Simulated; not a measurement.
## Structure optimisation: palladium, simple cubic

The calculation used DFT, PBEsol, plane waves (420 eV) with PAW, scalar-relativistic. (PAW data from PBE, frozen cores regenerated.)

k-point mesh 12×12×12, Fermi-Dirac smearing 0.05 eV, starting moments 0.50 μB. Cell and atoms relax.

Starting structure:

```yaml
crystal:
  lattice:
    - [2.5140960172, 0.0, 0.0]
    - [0.0, 2.5140960172, 0.0]
    - [0.0, 0.0, 2.5140960172]
  atoms:
    - { symbol: Pd, position: [0.0, 0.0, 0.0], spin: 0.5 }
hamiltonian:
  xc: pbesol
  pseudopotentials:
    kind: paw
    paw:
      Pd: "pseudopotentials/Pd.paw"
basis:
  ecutwfc: 420
  fft_grid_basis: typed
kpoints:
  mp_grid: { grid: [12, 12, 12], shift: [0, 0, 0] }
magnetization:
  spin_polarized: true
scf:
  occupations: { method: fermi_dirac, width: 0.05 }
relax:
  max_steps: 60
  f_tol: 0.01
  cell: {}
```

Question: The pressure at the start is 10.5 GPa. By how much does the volume change?

Answer: From 15.89 to 16.90 Å³ per atom, 6.3 %. The final cell has a = 2.566 Å.

Question: How much energy does the relaxation gain?

Answer: 31.1 meV per atom.

Question: Which magnetic state does it end in?

Answer: non-magnetic.

Run time: the PBEsol relaxation behind this took 7.8 s on 2 threads of Arm Neoverse V1. The host was shared, so the time is rough. The program was a development build.
